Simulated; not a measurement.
The cell is an ordered 8-atom cell of B4SbP3 on the zincblende lattice (P-4m2); cell and atoms were relaxed with r2SCAN. The symmetry is P-4m2 (No. 115, tetragonal); conventional cell a = 3.326 Å, c = 9.485 Å, 13.11 Å³ an atom. P is surrounded by 4 B at 1.98–2.01 Å; B is surrounded by 4 P at 2.00–2.01 Å; P is surrounded by 4 B at 2.00 Å; B is surrounded by 2 P at 1.98 Å and 2 Sb at 2.19 Å; Sb is surrounded by 4 B at 2.19 Å and 4 Sb at 3.33 Å.

4 runs of the program on this cell differ in the functional (and in the settings that go with it). Levels are in eV from each run's valence top; v1 is the last filled band, c1 the first empty one.

Run A, mean stress -1.3 GPa (compression positive):
```
point     v5     v3     v1    c1    c2    c3
    Γ  -2.78  -0.45   0.00  1.28  1.49  2.18
    X  -2.92  -2.39  -0.51  3.23  3.42  3.61
    M  -6.04  -4.75  -4.23  1.45  1.45  1.71
```

Run B, mean stress 0.0 GPa (compression positive):
```
point     v5     v3     v1    c1    c2    c3
    Γ  -2.69  -0.46   0.00  0.72  0.94  1.63
    X  -2.82  -2.32  -0.50  2.65  2.80  2.98
    M  -5.80  -4.59  -4.10  0.96  0.96  1.22
```

Run C, mean stress +1.3 GPa (compression positive):
```
point     v5     v3     v1    c1    c2    c3
    Γ  -2.53  -0.44   0.00  0.61  0.79  1.44
    X  -2.66  -2.18  -0.46  2.41  2.56  2.74
    M  -5.52  -4.33  -3.86  0.83  0.83  1.02
```

Run D, mean stress -1.4 GPa (compression positive):
```
point     v5     v3     v1    c1    c2    c3
    Γ  -2.82  -0.44   0.00  1.98  2.19  2.89
    X  -2.96  -2.41  -0.53  3.93  4.12  4.33
    M  -6.10  -4.78  -4.26  2.15  2.15  2.40
```

Q: Match the runs to PBE, r2SCAN, HSE06, PBE0.

A: A is HSE06, B is r2SCAN, C is PBE, D is PBE0. In order of the gap: PBE 0.53, r2SCAN 0.65, HSE06 1.22, PBE0 1.92 eV. The stress vanishes for r2SCAN, which relaxed the cell.

Spin-unpolarised throughout. Whether this structure exists isn't addressed.

Spin-orbit coupling is left out, which matters wherever the heavy atoms make up the band edges.

The stress of a hybrid is loosely converged in these runs.

The meshes of the hybrids are coarse, so their gaps aren't converged to the digits shown.

Wall-clock times with 8 atoms in the input: PBE band structure, 5.7 s; r2SCAN single point, 8.7 s; PBE relaxation, 18 s; r2SCAN relaxation, 25 s; HSE06 single point, 31 s; PBE0 single point, 32 s. They ran on 4 threads of Arm Neoverse V2. Launch command: `dft run input.yaml --threads 4 --pin off --max-ram 6451MiB --backend cpu --events-out ev --progress --plain --runs-dir out`. The times give a sense of scale, and aren't a controlled comparison. The hosts were shared, so the times are rough. The program was a development build.
